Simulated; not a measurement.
The guess for Mg₃ZnO₄ was proposed by analogy with related compounds (R-3m, No. 166). Its size is a guess.

```cif
data_structure
_symmetry_space_group_name_H-M 'R-3m:H'
_symmetry_Int_Tables_number 166
_cell_length_a 3.1361
_cell_length_b 3.1361
_cell_length_c 30.6842
_cell_angle_alpha 90.000
_cell_angle_beta 90.000
_cell_angle_gamma 120.000
_cell_volume 261.36
loop_
_atom_site_label
_atom_site_type_symbol
_atom_site_symmetry_multiplicity
_atom_site_Wyckoff_symbol
_atom_site_fract_x
_atom_site_fract_y
_atom_site_fract_z
_atom_site_occupancy
Mg1 Mg 6 c 0.66667 0.33333 0.08333 1
Mg2 Mg 3 b 0.33333 0.66667 0.16667 1
Zn1 Zn 3 a 0.00000 0.00000 0.00000 1
O1 O 6 c 0.33333 0.66667 0.04167 1
O2 O 6 c 0.00000 0.00000 0.12500 1
```

Computed with DFT PBE, scalar-relativistic, plane waves, PAW. Cutoff 420 eV, Gaussian smearing, Γ-centred meshes. Cell and atoms relax first on a coarse mesh, the cell is then made exact in the group found at 0.06 to 0.08 Å, and last on a converged mesh; the steps can't lower the symmetry of their start. No spin polarisation.

A guess keeps its type if space group and coordination stay and the shape of the cell changes little (axis ratios within about 15 %, angles within 6°); the volume may change.

**Question.** Will the relaxed cell still be of the starting type?

**Answer.** It keeps its type. The symmetry stays R-3m (No. 166). The volume per atom shrinks by 10.4 %, from 10.9 to 9.8 Å³. The shortest distance goes from 2.22 Å (Mg–O and Zn–O) to 2.12 Å (Mg–O). The ratio c/a of the conventional cell changes by a factor of 1.00. Counting neighbours within 15 % of an atom's shortest distance, the start has Mg 6, O 6, Zn 6 and the end Mg 6, O 6, Zn 6.

Energies over the elements count from the elements' standard structures at the same level (O₂ as a molecule), with no fitted energy shifts.

**Question.** At what energy does it end?

**Answer.** −2.332 eV/atom. Whether it is stable depends on the other phases of the system, which aren't compared here.

The last run used a 12×12×12 mesh for its 8-atom cell and Gaussian smearing of 0.02 eV. A structure relaxed within its symmetry needn't be a true minimum.

Of two of the runs behind this (PBE cell relaxation; inputs of 8 atoms), the shorter needed 19 s of wall time and the longer 2.8 min, on one thread of Intel Xeon at 2.7 GHz. Launch command: `dft run input.yaml --threads 1 --pin off --max-ram 2560MiB --backend cpu --events-out ev --progress --plain --runs-dir out`. The hosts were shared, so the times are rough. The program was a development build.
